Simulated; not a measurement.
**Mg₂CdO₃ (Cmc2_1) at 2 levels of theory**

One geometry, relaxed with PBE; plane waves with PAW potentials, scalar-relativistic. No spin polarisation. Gaps are the least over mesh and band path; pressure is positive in compression.

Space group Cmc2_1 (No. 36). a = 10.275 Å, b = 5.911 Å, c = 5.350 Å, α = 90.00°, β = 90.00°, γ = 90.00°
```json
{"atom": "Mg", "site": "8b", "symmetry": "1", "x": "0.6704", "y": "0.8357", "z": "0.5024"}
{"atom": "Cd", "site": "4a", "symmetry": "m..", "x": "0.0000", "y": "0.8244", "z": "0.4913"}
{"atom": "O", "site": "8b", "symmetry": "1", "x": "0.6821", "y": "0.1512", "z": "0.3749"}
{"atom": "O", "site": "4a", "symmetry": "m..", "x": "0.0000", "y": "0.8045", "z": "0.9158"}
```

| level | cutoff (eV) | k mesh | gap (eV) | pressure (GPa) |
| --- | --- | --- | --- | --- |
| PBE | 420 | 6×6×6 | 1.89 | 0.0 |

Question: What comes out on the same cell with r2SCAN?

Answer:
```tsv
level	cutoff (eV)	k mesh	gap (eV)	pressure (GPa)
r2SCAN	500	6×6×6	2.35	-3.8
```

The cell was found from a proposed guess, not taken from experiment.

Wall times with 12 atoms in the input, where recorded: PBE cell relaxation (2 runs), 61 s to 3.7 min each; PBE single point, 6.1 min; r2SCAN single point, 8.7 min. They ran on one thread of Arm Neoverse V2. Each time covers all that its run computed. The hosts were shared, and the program was a development build.
